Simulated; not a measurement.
# NbW (Fm-3m): further runs, part 2 of 2

## 5. Relaxation of cell and atoms, PBEsol+D4

input.yaml reads:

```yaml
crystal:
  lattice:
    - [0.0, 2.67934, 2.67934]
    - [2.67934, 0.0, 2.67934]
    - [2.67934, 2.67934, 0.0]
  atoms:
    - { symbol: Nb, position: [0.0, 0.0, 0.0] }
    - { symbol: W, position: [0.5, 0.5, 0.5] }
hamiltonian:
  xc: pbesol
  pseudopotentials: { kind: paw }
  dispersion: d4
kpoints:
  mp_grid: { grid: [9, 9, 9] }
scf:
  occupations: { method: fermi_dirac, width: 0.05 }
output:
  forces: true
  stress: true
  eigenvalues: true
relax:
  f_tol: 0.01
  max_steps: 40
  cell: { stress_tol: 0.05 }
```

Potentials or basis: built-in PAW.

The run is started by

```console
> dft run input.yaml --threads 2 --pin off --max-ram 5632MiB --backend cpu --events-out ev --progress --plain --runs-dir out
```

The log of the run:

```text
Warning: RAYON_NUM_THREADS=2 ignored (pool sized by the plan → 2); use --threads N
Engine: dft, aarch64-unknown-linux-gnu
Pseudopotentials: kind: paw
Pseudopotential: Nb, paw, valence charge 13, recommended cutoff 420 eV (normal), Nb.paw
Pseudopotential: W, paw, valence charge 14, recommended cutoff 420 eV (normal), W.paw
Functional definition: PBEsol
  exchange = pbesol_x
  correlation = pbesol_c
Crystal: 2 atoms, lattice volume = 38.469 Å³
Basis set: ecut = 420 eV, 749 PW (Γ), exchange–correlation on 54×54×54 points (8 copies of the dense FFT grid, shifted against one another)
Bands: 18, of which v1, the nominal top of the filled ones, is band 14 counted from 1 (13 counted from 0)
Symmetry: 48 space group operations
Space group: Fm-3m (ITA 225), of the structure as read, at distance tolerance 3.4e-5 Å
k-points: 35 of 729
Non-local potential: Nb, projectors of the file, l = 0: 3, l = 1: 2, l = 2: 2, l = 3: 1
Non-local potential: W, projectors of the file, l = 0: 3, l = 1: 2, l = 2: 2, l = 3: 1
PAW form: soft (Blöchl's): semilocal exchange-correlation on the pseudo side does not see the compensation charge
PAW frozen core: Nb, regenerated for the run's functional, and the local potential with it (the file was generated under x = pbe(κ = 0.804, μ = 0.2195149727645171), c = pbe(β = 0.06672455060314922))
PAW frozen core: W, regenerated for the run's functional, and the local potential with it (the file was generated under x = pbe(κ = 0.804, μ = 0.2195149727645171), c = pbe(β = 0.06672455060314922))
PAW one-centre angular grid: Nb, 590 points (default); XC on 64 Gauss nodes
PAW one-centre angular grid: W, 590 points (default); XC on 64 Gauss nodes
Initial density: superposition of atomic densities (neutral atoms: chi_scale 0, normalization atom), corrected by the library's trained network
Initial wavefunctions: pseudopotential atomic-orbital guess
Functional: x = pbesol(κ = 0.804, μ = 0.12345679012345678), c = pbesol(β = 0.046)
SCF iter   1: F=—  HF=-14750.166657 eV  |F-HF|=—  |Δ(HF+E_count)|=         —  Δρ=5.33e-3  dr2=1.05e-2  ethr=1.77e-3  ⟨swp⟩=5.2  Hψ=2856  notcnv=0
preconditioner: auto → Kerker (q_TF=auto, 2.572 Å⁻¹)  [metal: Δε(μ)=0.064 eV  Ē_g=4.609 eV  σ=0.050 eV  W_gap=0.30  n_scr=14 (ndim 8)  ℏωp=19.9 eV  f_vac=0.000  D(μ)=1.07/eV (n_scr^D=8)]
SCF iter   2: F=—  HF=-14750.165112 eV  |F-HF|=—  |Δ(HF+E_count)|=   1.55e-3  Δρ=2.97e-3  dr2=3.07e-3  ethr=3.88e-5  ⟨swp⟩=1.4  Hψ=961  notcnv=0
SCF iter   3: F=—  HF=-14750.164394 eV  |F-HF|=—  |Δ(HF+E_count)|=   7.17e-4  Δρ=3.05e-4  dr2=2.24e-5  ethr=1.14e-5  ⟨swp⟩=2.0  Hψ=809  notcnv=0
SCF iter   4: F=—  HF=-14750.164394 eV  |F-HF|=—  |Δ(HF+E_count)|=   7.64e-7  Δρ=4.55e-5  dr2=4.79e-7  ethr=8.28e-8  ⟨swp⟩=2.3  Hψ=948  notcnv=0
iter 5 did not close the SCF: its close was put off for the readings that it lacked (scf_convergence_deferred on its scf_iter line)
SCF iter   5: F=-14750.164394 eV  HF=-14750.164394 eV  |F-HF|=2.22e-10  |Δ(HF+E_count)|=   5.16e-8  Δρ=7.34e-6  dr2=1.16e-8  ethr=1.77e-9  ⟨swp⟩=2.2  Hψ=867  notcnv=0
SCF iter   6: F=-14750.164394 eV  HF=-14750.164394 eV  |F-HF|=1.98e-10  |Δ(HF+E_count)|=  4.95e-10  Δρ=1.34e-6  dr2=6.93e-10  ethr=4.29e-11  ⟨swp⟩=2.3  Hψ=1875  notcnv=0
[... 100 lines left out ...]
Free energy (F): -14750.216853 eV
Harris-Foulkes:  -14750.216853 eV  (|F-HF|=3.64e-12)
Internal energy: -14750.209306 eV  (E = F + TS)
E sigma→0 (E₀):  -14750.213080 eV
Entropy (-TS):   -0.007548 eV (-3.774 meV/atom)
Fermi energy:    18.028193 eV
--- Per-component energies (eV) ---
  E_band       = -205.032134
  E_kinetic    = 845.830347
  E_local      = -1514.662351  (includes V_loc(G=0)·N_el)
  E_nonlocal   = 129.250419
  E_hartree    = 510.714725
  E_xc         = -438.479563
  E_vxc        = -449.682920  (∫ρ·V_xc dr)
  E_paw        = -11454.897012  (= ΣΔE_a)
  E_vpaw       = -237.197023  (= ΣTr[D̂ρ^β])
  E_aug_tail   = -0.000055  (compensation charges beyond the density's cutoff)
  E_ewald      = -2827.724153
  E_disp       = -0.652162  (pairwise vdW)
  E_core_change = 0.410501  (= ΣΔE_core)
  E_smearing   = -0.007548  (= −TS)
  E_closure    = 0.000000  (closes the sum)
  Σ components = -14750.216853   (vs F -14750.216853, Δ=0.00e0)
--- Forces (eV/Å), atoms counted from 1 ---
  atom   1  Nb    -0.00000000     0.00000000    -0.00000000
  atom   2  W      0.00000000    -0.00000000     0.00000000
  max |Σ_I F_I| component: 2.35e-29 eV/Å
--- Stress (GPa, compression-positive) ---
       -0.003681      -0.000000      -0.000000
       -0.000000      -0.003681       0.000000
        0.000000       0.000000      -0.003681
  P = ⅓ Tr σ = -0.0037 GPa (-0.037 kbar)
--- Band table (eV; the first three rows and the last of 35) ---
  k-point 0: bands = ["-55.4370", "-36.2845", "-19.7544", "-19.7544", "-19.7544", "-12.3653", "-12.3653", "-12.3653", "10.9228", "14.4000", "14.4000", "14.7359", "14.7359", "14.7359", "23.3538", "23.3538", "23.3538", "25.4500"]
  k-point 1: bands = ["-55.4366", "-36.2844", "-19.7561", "-19.7531", "-19.7531", "-12.3909", "-12.3779", "-12.3779", "11.2245", "14.6050", "14.6050", "14.7267", "14.9333", "14.9333", "22.9367", "23.0631", "23.0631", "25.1835"]
  k-point 2: bands = ["-55.4357", "-36.2842", "-19.7607", "-19.7498", "-19.7498", "-12.4549", "-12.4098", "-12.4098", "12.0790", "14.7545", "15.2055", "15.2055", "15.5100", "15.5100", "21.9007", "22.2231", "22.2231", "23.2835"]
  k-point 34: bands = ["-55.4330", "-36.2770", "-19.8348", "-19.8296", "-19.7502", "-12.4978", "-12.4106", "-12.3939", "14.4686", "14.8390", "15.3649", "15.8467", "17.6182", "18.9716", "19.3502", "20.1290", "21.2784", "21.8209"]
--- Relaxed structure (6 steps of the walk, 5 accepted, 1 SCFs on fresh bases) ---
  F+E_penalty+E_count = -14750.21685344 eV   max|allowed force component| = 1.348e-29 eV/Å   (the final SCF, on the basis selected at the relaxed cell)
  cell:  # Å, volume = 36.6093 Å³
    - [2.0739756466703737e-34, 2.6354449221407976, 2.6354449221407976]
    - [2.6354449221407976, -3.148780684859288e-34, 2.6354449221407976]
    - [2.6354449221407976, 2.6354449221407976, -5.22275633371798e-34]
  atoms:
    - { symbol: Nb, position: [1.2836687029911248e-46, -1.3177182707097222e-46, -1.4879661093027097e-46] }
    - { symbol: W, position: [0.5, 0.5, 0.5] }
```

Wall time 7 s (2 threads of Arm Neoverse V2, shared host); peak memory 0.33 GiB.

Results:

```
Free energy                            : -14750.2169 eV
Relaxed volume                         : 18.30 Å³/atom
Relaxed cell                           : a = 3.727 Å, b = 3.727 Å, c = 3.727 Å, α = 60.00°, β = 60.00°, γ = 60.00°
Space group after relaxing (to 0.05 Å) : Fm-3m (No. 225)
Energy gained by relaxing              : 26.2 meV/atom
Ionic steps                            : 6
Pressure after relaxing                : 0.0 GPa
Band gap on the k mesh                 : none (metal or under the smearing width)
```

The path:
```
step  energy change (eV)  largest force (eV/Å)  volume (Å³)
   1              0.0000                0.0000        38.47
   2             -0.0517                0.0000        36.86
   3             -0.0528                0.0000        36.57
   4             -0.0528                0.0000        36.62
   5             -0.0528                0.0000        36.61
   6             -0.0525                0.0000        36.61
```

Final structure:
```xyz
2
Lattice="0.0000 2.6354 2.6354 2.6354 0.0000 2.6354 2.6354 2.6354 0.0000" Properties=species:S:1:pos:R:3 pbc="T T T"
Nb    0.0000    0.0000    0.0000
W     2.6354    2.6354    2.6354
```

Levels at points of the mesh, in eV from the Fermi level:
| k point | band 12 | band 13 | band 14 | band 15 | band 16 | band 17 |
| --- | --- | --- | --- | --- | --- | --- |
| (0.00, 0.00, 0.00) | -3.29 | -3.29 | -3.29 | 5.33 | 5.33 | 5.33 |

Caveat: the plane-wave basis is chosen anew once the cell has moved, so the energies of steps on either side of that aren't comparable; pairwise dispersion overbinds metals, which lowers pressure and volume; the PAW data sets come from PBE, with cores solved anew for the run's functional, which leaves a small shift of forces and pressure.

## 6. Relaxation of cell and atoms, PBEsol

input.yaml, as its differences from that of step 5:

```diff
@@ -11,3 +11,2 @@
   pseudopotentials: { kind: paw }
-  dispersion: d4
 kpoints:
```

Potentials or basis: built-in PAW.

The run is started by

```console
> dft run input.yaml --threads 2 --pin off --max-ram 5632MiB --backend cpu --events-out ev --progress --plain --runs-dir out
```

It took 4.2 s on 2 threads of Arm Neoverse V2, shared host; peak memory 0.33 GiB.

Results (log left out):

* Free energy: -14749.5692 eV
* Relaxed volume: 18.57 Å³/atom
* Relaxed cell: a = 3.745 Å, b = 3.745 Å, c = 3.745 Å, α = 60.00°, β = 60.00°, γ = 60.00°
* Space group after relaxing (to 0.05 Å): Fm-3m (No. 225)
* Energy gained by relaxing: 12.9 meV/atom
* Ionic steps: 4
* Pressure after relaxing: 0.0 GPa
* Band gap on the k mesh: none (metal or under the smearing width)

Step by step:
| step | energy change (eV) | largest force (eV/Å) | volume (Å³) |
| --- | --- | --- | --- |
| 1 | 0.0000 | 0.0000 | 38.47 |
| 2 | -0.0259 | 0.0000 | 37.26 |
| 3 | -0.0261 | 0.0000 | 37.13 |
| 4 | -0.0259 | 0.0000 | 37.13 |

Final structure:
```
Nb W
1.0
     0.00000    2.64794    2.64794
     2.64794    0.00000    2.64794
     2.64794    2.64794    0.00000
Nb W
1 1
Cartesian
  0.0000 0.0000 0.0000
  2.6479 2.6479 2.6479
```

Levels at points of the mesh, in eV from the Fermi level:
| k point | band 10 | band 11 | band 12 | band 13 | band 14 | band 15 | band 16 | band 17 | band 18 |
| --- | --- | --- | --- | --- | --- | --- | --- | --- | --- |
| (0.00, 0.00, 0.00) | -3.57 | -3.57 | -3.23 | -3.23 | -3.23 | 5.22 | 5.22 | 5.22 | 7.44 |

Caveat: the plane-wave basis is chosen anew once the cell has moved, so the energies of steps on either side of that aren't comparable; the PAW data sets come from PBE, with cores solved anew for the run's functional, which leaves a small shift of forces and pressure. Spin-orbit coupling is left out, which matters for the levels of W.

## 7. Summary

| level | target pressure (GPa) | gap on the mesh (eV) | pressure (GPa) | relaxed volume (Å³/atom) |
| --- | --- | --- | --- | --- |
| PBEsol | - | none | 0.0 | 18.57 |
| PBEsol+D3(BJ) | - | none | 0.0 | 17.98 |
| PBEsol+D3(BJ)-ATM | - | none | 0.0 | 18.09 |
| PBEsol+D4 | - | none | 0.0 | 18.30 |
| PBEsol | 0 | none | 0.0 | 18.57 |

Alike in all rows: task relaxation of cell and atoms; potentials or basis built-in PAW; no spin polarisation; cell relaxed; k mesh 9 × 9 × 9; cutoff (eV) 420; smearing fermi-dirac 0.05 eV.

Caveats: the plane-wave basis is chosen anew once the cell has moved, so the energies of steps on either side of that aren't comparable; the PAW data sets come from PBE, with cores solved anew for the run's functional, which leaves a small shift of forces and pressure; pairwise dispersion overbinds metals, which lowers pressure and volume (some runs).

Absolute energies hang on the potentials; compare differences alone.
